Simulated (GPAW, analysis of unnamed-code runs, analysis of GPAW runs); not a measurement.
# Charge-transition level of substitutional Se in Si (PBE) (GPAW), part 2 of 6

How near does this set-up come to the measured charge-transition level? Subject: substitutional Se in Si. Set-up: PBE, plane waves 500 eV, 64-site cell, PBE lattice, k: the zone centre alone then 2x2x2 shifted, symmetric start, dielectric constants 11.7 and 11.7 (handbook). The model is a cell of 64 host atoms with 1 Si taken out and 1 Se put in. The level is the Fermi energy at which two charge states have equal formation energy, after a correction for the images of the charge. Another start tests whether the structure found is the lowest.

GPAW 26.7.0; PBE, plane waves 500 eV, 64-site cell, PBE lattice, k: the zone centre alone then 2x2x2 shifted, symmetric start, dielectric constants 11.7 and 11.7 (handbook).

So far: Starting point; Relaxation, charge +2.

## 2. Relaxation, charge +2 (continued)

Level of this step: GPAW plane-wave PAW DFT, PBE; relaxation of all atoms of a defect supercell (GPAW).

The steps of the relaxation:

```
step  energy less that of the first step (eV)
   0                                   0.0000
   1                                  -0.1916
   2                                  -0.5525
   3                                  -0.5772
   4                                  -0.6054
   5                                  -0.6175
   6                                  -0.6228
   7                                  -0.6254
   8                                  -0.6270
   9                                  -0.6278
```

The atoms that moved most (Å):

```
atom      dx      dy      dz  length
Si42   0.098  -0.098   0.098   0.170
 Si4  -0.098  -0.098  -0.098   0.170
Si27  -0.098   0.098   0.098   0.170
Si49   0.098   0.098  -0.098   0.170
Si14  -0.019  -0.030   0.019   0.041
Si38   0.019  -0.030  -0.019   0.041
Si15  -0.030  -0.019   0.019   0.041
Si31   0.030   0.019   0.019   0.041
```

Neighbours of Se8 at the end:

```
atom  distance (Å)
 Si4         2.540
Si42         2.540
Si49         2.540
Si27         2.540
Si37         3.899
 Si5         3.899
 Si7         3.899
Si38         3.899
Si15         3.899
Si53         3.899
Si46         3.899
 Si6         3.899
Si14         3.899
Si21         3.899
Si23         3.899
Si31         3.899
```

From the first step to the last the energy fell by 0.628 eV, and the largest move was 0.17 Å (Si42 and 3 other atoms alike).

## 3. Single point, charge +2

The relaxed structure is kept, and the final numbers are taken at the final level and k-points.

This step: GPAW plane-wave PAW DFT, PBE; single point of a defect supercell.

The input, run.py:

```python
import numpy as np
from ase.io import read, write
from ase.parallel import parprint, world
from gpaw import GPAW, PW

atoms = read('POSCAR')
calc = GPAW(mode=PW(500),
            xc='PBE',
            kpts={'size': (2, 2, 2), 'gamma': False},
            charge=2,
            occupations={'name': 'fermi-dirac', 'width': 0.01},
            nbands=136,
            convergence={'density': 1e-05, 'bands': 133},
            maxiter=150,
            symmetry={},
            txt='gpaw.txt')
atoms.calc = calc
energy = atoms.get_potential_energy()
forces = atoms.get_forces()
parprint(f'Energy: {energy:.6f} eV, largest force {np.linalg.norm(forces, axis=1).max():.4f} eV/A')
calc.write('gs.gpw')
write('final.xyz', atoms)
for s in range(calc.get_number_of_spins()):
    parprint('Levels (eV), spin', s, calc.get_eigenvalues(kpt=0, spin=s)[-16:].round(3))
field = calc.get_electrostatic_potential()
if world.rank == 0:
    np.save('potential.npy', field)
field = calc.get_pseudo_density()
if world.rank == 0:
    np.save('density.npy', field)
```

The input, POSCAR:

```
Si Se Si
 1.0000000000000000
    10.9496899409217718    0.0000000000000009    0.0000000000000000
    -0.0000000000000036   10.9496899409217754    0.0000000000000000
     0.0000000000000000    0.0000000000000009   10.9496899409217718
 Si  Se  Si 
   7   1  56
Direct
 -0.0003169760987504 -0.0003169989304472  0.2490100098460385
 -0.0003170683388051  0.2490101294841293 -0.0003171624053957
[... 1 atom line left out ...]
  0.2410608103280957  0.2410608103280956  0.2410607107818979
  0.1232345726025559  0.1232345945209847  0.3777351717095118
[... 1 atom line left out ...]
  0.3777351397451363  0.1232345643831450  0.1232343689438211
  0.3750000750847139  0.3749996403692080  0.3749998778188541
[... 12 atom lines left out ...]
  0.1232345232860911  0.6267654524491735  0.3722648213778423
[... 5 atom lines left out ...]
  0.2410607610116309  0.5089391489683471  0.5089392786523848
[... 3 atom lines left out ...]
  0.3777351433982081  0.6267654771074058  0.6267656287098724
[... 5 atom lines left out ...]
  0.6267653337243505  0.1232345789954308  0.3722649227505758
[... 4 atom lines left out ...]
  0.5089391918919373  0.2410606961696118  0.5089393918976005
[... 3 atom lines left out ...]
  0.6267654277909414  0.3777350447652776  0.6267656643273192
[... 2 atom lines left out ...]
  0.5089391517081511  0.5089391370958648  0.2410606541592900
[... 3 atom lines left out ...]
  0.6267653474233689  0.6267654177449942  0.3777351507043508
[... 10 atom lines left out ...]
  0.8750000229863544  0.8750000412517110  0.8749999773229605
```

The run is started by

```bash
$ OMP_NUM_THREADS=1 mpirun -n 4 gpaw python run.py > stdout
```

Output:

```text
__  _  _
 | _ |_)|_||  |
 |__||  | ||/\| - 26.7.0

Input parameters:
  mode=PW(ecut=500.0),
  charge=2,
  convergence={'density': 1e-05, 'bands': 133},
  kpts=MonkhorstPack(size=(2, 2, 2), gamma=False),
  maxiter=150,
  nbands=136,
  occupations=Occupations(name='fermi-dirac', width=0.01),
  symmetry=Symmetry(),
  xc=XC(name='PBE')

Diagonalizing LCAO Hamiltonian
Converting LCAO to pw mode

                       Si           Si
              Si            Si
                   Si           Si
                Si Si        Si  Si
          Si            Si
           Si  Si    Si Si   Si   Si
            SSi          SSi
       Si        Si Si Si     Si    Si
              Si  Si        Si Si
         Si        Si Si        Si
              SiSi Se      SiSi  Si
          SSi           SSi
            Si Si    Si  Si  Si   Si
             Si           Si
       Si        Si Si        Si
                  Si           Si
         Si           Si
              Si           Si

Atoms  # Å, Bohr magnetons
|    | symbol |         x |         y |         z |    initial magnetic moments |
|----|--------|-----------|-----------|-----------|-----------------------------|
|  0 |     Si | -0.003471 | -0.003471 |  2.726582 | ( 0.0000,  0.0000,  0.0000) |
|  1 |     Si | -0.003472 |  2.726584 | -0.003473 | ( 0.0000,  0.0000,  0.0000) |
|  2 |     Si |  2.726584 | -0.003471 | -0.003473 | ( 0.0000,  0.0000,  0.0000) |
|  3 |     Si |  2.639541 |  2.639541 |  2.639540 | ( 0.0000,  0.0000,  0.0000) |
|  4 |     Si |  1.349380 |  1.349381 |  4.136083 | ( 0.0000,  0.0000,  0.0000) |
|  5 |     Si |  1.349380 |  4.136082 |  1.349377 | ( 0.0000,  0.0000,  0.0000) |
|  6 |     Si |  4.136083 |  1.349380 |  1.349378 | ( 0.0000,  0.0000,  0.0000) |
|  7 |     Se |  4.106135 |  4.106130 |  4.106132 | ( 0.0000,  0.0000,  0.0000) |
|  8 |     Si | -0.000884 | -0.000884 |  8.213154 | ( 0.0000,  0.0000,  0.0000) |
|  9 |     Si | -0.014089 |  2.736740 |  5.475529 | ( 0.0000,  0.0000,  0.0000) |
| 10 |     Si |  2.736741 | -0.014089 |  5.475529 | ( 0.0000,  0.0000,  0.0000) |
[...]
| 59 |     Si |  8.213152 |  8.213152 |  8.213154 | ( 0.0000,  0.0000,  0.0000) |
| 60 |     Si |  6.846510 |  6.846510 |  9.582002 | ( 0.0000,  0.0000,  0.0000) |
| 61 |     Si |  6.846510 |  9.582003 |  6.846513 | ( 0.0000,  0.0000,  0.0000) |
| 62 |     Si |  9.582003 |  6.846510 |  6.846513 | ( 0.0000,  0.0000,  0.0000) |
| 63 |     Si |  9.580979 |  9.580979 |  9.580978 | ( 0.0000,  0.0000,  0.0000) |

Unit cell  # Å
| periodic |         x |         y |         z |   lengths |    angles |
|----------|-----------|-----------|-----------|-----------|-----------|
|      yes | 10.949690 |  0.000000 |  0.000000 | 10.949690 | 90.000000 |
|      yes | -0.000000 | 10.949690 |  0.000000 | 10.949690 | 90.000000 |
|      yes |  0.000000 |  0.000000 | 10.949690 | 10.949690 | 90.000000 |

Number of symmetries: 1
Symmetry operations  # r_c * U_cc + t_c -> r_c
|   | kind |            matrix            |
|---|------|------------------------------|
| 0 |  E   |  1, 0, 0,  0, 1, 0,  0, 0, 1 |

BZ-sampling:
  Number of BZ points: 8
  Number of IBZ points: 4

  Monkhorst-Pack size: [2, 2, 2]
  Monkhorst-Pack shift: [0, 0, 0]

K-points  # in reciprocal-cell coordinates
|   |                                coordinates |     weight |
|---|--------------------------------------------|------------|
| 0 | (  0.25000000,  -0.25000000,  -0.25000000) | 0.25000000 |
| 1 | (  0.25000000,  -0.25000000,   0.25000000) | 0.25000000 |
| 2 | (  0.25000000,   0.25000000,  -0.25000000) | 0.25000000 |
| 3 | (  0.25000000,   0.25000000,   0.25000000) | 0.25000000 |

Plane wave coefficients: 33359
Cutoff: 500.0 eV

Spin-components: 1 (collinear spins)
Bands:           136
Projectors:      320
Spin-degeneracy: 2
Datatype:        complex128

Density:
  Valence electrons: 258.0
  Components: 1
  Grid points: [60 60 60]
  Charge: 2.0  # |e|

Potential:
  Grid points: [60 60 60]

species:
  Si:
    name:    Silicon
    Z:       14.0
    valence: 4
    core:    10
    charge:  0.0  # [|e|]
    compensation charges:
      type: gauss
      rc: 0.33  # [Å]
      lmax: 2
    cutoffs:
      filter: 1.86  # [Å]
      core: 2.06  # [Å]
    projectors
    | kind |    occ | energy [eV] | rcut [Å] |
    |------|--------|-------------|----------|
    |   3s |  2.000 |     -10.812 |    1.058 |
    |   3p |  2.000 |      -4.081 |    1.058 |
    |    s |        |      16.399 |    1.058 |
    |    p |        |      23.130 |    1.058 |
    |    d |        |       0.000 |    1.058 |

    Using partial waves for Si as LCAO basis

  Se:
    name:    Selenium
    Z:       34.0
    valence: 6
    core:    28
    charge:  0.0  # [|e|]
    compensation charges:
      type: gauss
      rc: 0.27  # [Å]
      lmax: 2
    cutoffs:
      filter: 1.77  # [Å]
      core: 2.67  # [Å]
    projectors
    | kind |    occ | energy [eV] | rcut [Å] |
    |------|--------|-------------|----------|
    |   4s |  2.000 |     -17.277 |    0.847 |
    |   4p |  4.000 |      -6.512 |    1.005 |
    |    s |        |       9.935 |    0.847 |
    |    p |        |      20.699 |    1.005 |
    |    d |        |       0.000 |    0.847 |

    Using partial waves for Se as LCAO basis

Reference energy: -562943.219895  # eV

eigensolver:
  PPCG
  Converge bands: 133
  niter=2

density mixing:
  MSR1-Mixer
  Pratt-step length: 0.05
  Maximum mixing coefficient: 0.75
  Old densities: 10
  SVD Regularization: 0.005
  Good broyden scale: 1.0
  Trust region scale: 1.0
  Backstep threshold: 4.0
  History deletion threshold: 6.0
  Fourier metric: weight=20.0, sigma=0.015

occupation numbers:
  Fermi-Dirac:
    width: 0.0100  # eV

poisson solver:
  ecut: 4000.0  # eV
  uniform background charge: 2.0  # electrons

xc functional:
  name: PBE with 2 nearest neighbor stencil

convergence criteria:
- Maximum integral of absolute [dens]ity change: 1e-05 electrons / valence electron
- Maximum [total energy] change in last 3 cyles: 0.0005 eV / valence electron
- Maximum integral of absolute [eigenst]ate change: 4e-08 eV^2 / valence electron
maximum number of iterations: 150

SCF iterations
|iter     | |      energy | eigst |  dens |
|---------|-|-------------|-------|-------|
|iter:   1| | -357.558605 | +0.03 |       |
|iter:   2| | -356.991519 | -1.88 | -0.82 |
|iter:   3| | -358.169033 | -1.17 | -0.84 |
|iter:   4| | -363.277036 | -0.33 | -1.31 |
|iter:   5| | -353.626683 | -0.70 | -1.17 |
|iter:   6| | -353.614272 | -2.25 | -1.94 |
|iter:   7| | -353.592196c| -3.13 | -2.20 |
|iter:   8| | -353.595230c| -3.53 | -2.49 |
|iter:   9| | -353.596812c| -3.85 | -2.84 |
|iter:  10| | -353.595635c| -4.17 | -3.03 |
|iter:  11| | -353.595613c| -4.67 | -3.54 |
|iter:  12| | -353.595618c| -4.95 | -3.92 |
|iter:  13| | -353.595621c| -5.20 | -4.23 |
|iter:  14| | -353.595621c| -5.39 | -4.66 |
|iter:  15| | -353.595621c| -5.62 | -5.00c|
|iter:  16| | -353.595621c| -5.80 | -5.30c|
|iter:  17| | -353.595621c| -6.02 | -5.48c|
|iter:  18| | -353.595621c| -6.18 | -5.85c|
|iter:  19| | -353.595621c| -6.39 | -6.15c|
|iter:  20| | -353.595621c| -6.54 | -6.66c|
|iter:  21| | -353.595621c| -6.78 | -6.93c|
|iter:  22| | -353.595621c| -6.89 | -7.31c|
|iter:  23| | -353.595621c| -7.07 | -7.47c|
|iter:  24| | -353.595621c| -7.26 | -7.98c|
|iter:  25| | -353.595621c| -7.50c| -8.47c|

Converged in 25 steps
Energy contributions relative to reference atoms: (reference = -562943.219895)

Energy contributions:
  Kinetic:         372.025215
  Coulomb:        -356.753957
  Zero:             -0.725330
  External:          0.000000
  Xc:             -368.141549
  Entropy:          -0.000000
  Spinorbit:         0.000000
  ----------------------------
  Free energy:    -353.595621
  Extrapolated:   -353.595621

dipole moment: (199.558543, 199.558579, 199.558109)  # |e|*Ang

Fermi level: 5.091
Eigenvalues  # (at kpt = [0.250, -0.250, -0.250])
| band index |      eig [eV] | occ [0-2] |
|------------|---------------|-----------|
|          0 |        -9.586 |     2.000 |
|        ... |               |           |
|        120 |         3.911 |     2.000 |
|        121 |         4.025 |     2.000 |
|        122 |         4.025 |     2.000 |
|        123 |         4.335 |     2.000 |
|        124 |         4.335 |     2.000 |
|        125 |         4.383 |     2.000 |
|        126 |         4.807 |     2.000 |
|        127 |         4.807 |     2.000 |
|        128 |         5.561 |     0.000 |
|        129 |         6.084 |     0.000 |
|        130 |         6.084 |     0.000 |
|        131 |         6.230 |     0.000 |
|        132 |         6.430 |     0.000 |
|        133 |         6.430 |     0.000 |
|        134 |         6.546 |     0.000 |
|        135 |         6.790 |     0.000 |

Gap: 0.754 eV
Transition (v -> c):
  (s=0, k=1, n=127, [0.25, -0.25, 0.25]) -> (s=0, k=0, n=128, [0.25, -0.25, -0.25])
Direct/indirect transitions are different
Direct gap: 0.754 eV
Transition at: (s=0, k=0, n=127, [0.25, -0.25, -0.25])

Forces  # eV/Ang
|        x |        y |        z |
|----------|----------|----------|
| -0.00689 | -0.00688 | -0.00627 |  # Si   0
| -0.00688 | -0.00629 | -0.00688 |  # Si   1
| -0.00628 | -0.00688 | -0.00688 |  # Si   2
|  0.06144 |  0.06144 |  0.06145 |  # Si   3
| -0.01194 | -0.01195 |  0.03240 |  # Si   4
| -0.01194 |  0.03241 | -0.01193 |  # Si   5
|  0.03240 | -0.01195 | -0.01193 |  # Si   6
| -0.00001 |  0.00003 |  0.00001 |  # Se   7
| -0.01746 | -0.01746 |  0.01745 |  # Si   8
| -0.03267 |  0.01783 | -0.01784 |  # Si   9
[...]
|  0.01745 |  0.01745 |  0.01745 |  # Si  59
|  0.01738 |  0.01737 | -0.03034 |  # Si  60
|  0.01738 | -0.03035 |  0.01736 |  # Si  61
| -0.03035 |  0.01737 |  0.01736 |  # Si  62
| -0.00000 | -0.00000 |  0.00000 |  # Si  63

# Writing to gs.gpw (mode='')
```

(Part 2 of 6 ends here.)

[Logs are printed without paths, hosts, clocks, repeated set-up lines and the standing remarks that a program may print on its own settings, such as how far it seeks lower states.]

[Hosts, paths, dates, database ids (printed as entryN), source tags and the programs' standing remarks are cut or masked in the printed files.]

[For some hosts the program warned that the k-mesh of the response run may be too coarse for force constants and the static dielectric constant; such warnings are not shown here.]
